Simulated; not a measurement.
Trial structures of HfNb2O2: starts and ends

Theory: DFT PBE, scalar-relativistic, plane waves, PAW. All cells share a 420 eV cutoff and Γ-centred k meshes spaced at most about 0.3 Å⁻¹ (about 0.25 or finer for metals, 2π included). No spin polarisation in the final relaxations.

Each guess was relaxed in cell and atoms at zero pressure, within the symmetry of its start. These are static total energies at zero pressure. Coordination counts O atoms around Hf and Nb (those within 1.25 times the shortest such distance or 1.15 times the sum of covalent radii; the shortest distance is added where it is long for a bond).

```
guess      made from  start group  V start (Å³/atom)  end group  V end (Å³/atom)  coordination at the end  gap on mesh (eV)  E over the lowest end (meV/atom)
    1  DyMn2Si2 type       I4/mmm               13.5          ?                ?                        ?                 ?                                 ?
    2  BaNi2As2 type       I4/mmm               13.5     I4/mmm             16.5               Hf 2, Nb 4                 0                               369
    3    random cell       P6/mmm               16.3     P6/mmm             18.4               Hf 2, Nb 6                 0                              1496
    4  ErAl2Si2 type        P-3m1               16.2      P-3m1             13.4               Hf 6, Nb 3                 0                                 0
    5  Ho2InNi2 type         Cmmm               14.6       Cmmm             17.1    Hf 8 from 4.0 Å, Nb 4                 0                               354
```

Guess 1 as it starts:

```
CELL_PARAMETERS angstrom
-1.83932 1.83932 4.97381
1.83932 -1.83932 4.97381
1.83932 1.83932 -4.97381
ATOMIC_POSITIONS crystal
Hf 0.00000 0.00000 0.00000
Nb 0.61730 0.61730 0.00000
Nb 0.38270 0.38270 0.00000
O 0.75000 0.25000 0.50000
O 0.25000 0.75000 0.50000
```

**Question.** Fill in the missing row: what does this guess relax into, and where does it rank?

**Answer.** It ends in space group I4/mmm (No. 139), with a = 3.368 Å, c = 13.469 Å, 15.3 Å³/atom and no gap. It lies 0.34 eV/atom over the lowest end, above guess 4 and below guess 5. Counting O atoms around Hf and Nb, this end has Hf 8 from 3.8 Å, Nb 4 and the lowest (guess 4) has Hf 6, Nb 3.

```
Hf Nb O
1.0
    -1.68404    1.68404    6.73433
     1.68404   -1.68404    6.73433
     1.68404    1.68404   -6.73433
Hf Nb O
1 2 2
Cartesian
  0.0000 0.0000 0.0000
  0.0000 0.0000 8.8307
  0.0000 0.0000 4.6380
  0.0000 1.6840 3.3672
  1.6840 0.0000 3.3672
```

The zero of energy is the elements' standard structures at the same level (O₂ as a molecule); no fitted shifts are applied.

**Question.** Is the lowest end bound against the elements?

**Answer.** Yes: its formation energy is −1.42 eV/atom. A negative formation energy is needed for stability but isn't enough: competing phases decide.

The k mesh leaves some 4 meV/atom of noise in the energy of each metallic cell. No dispersion correction is applied, so the spacing and binding between layers, chains or molecules are poorly described (Cmmm), and this can change margins and order among such cells. Spin–orbit coupling, which can matter for Hf, is left out. A magnetic state wasn't ruled out in cells without spin, among them P-3m1, I4/mmm at 15.3 Å³/atom, I4/mmm at 16.5 Å³/atom, P6/mmm. Cells relaxed within their symmetry can be saddle points. A lower structure may well exist outside this small set. Some types were kept out of the candidates beforehand, so the set may lack a known form.

Time and hardware: 5 of the runs behind this (PBE cell relaxation; inputs of 5 atoms) needed 50 s to 14 min of wall time each (median 2.5 min), on one thread of Intel Xeon Platinum 8375C (Ice Lake). Launch command: `dft run input.yaml --threads 1 --pin off --max-ram 2560MiB --backend cpu --events-out ev --progress --plain --runs-dir out`. The hosts were shared with other jobs. The program was a development build.
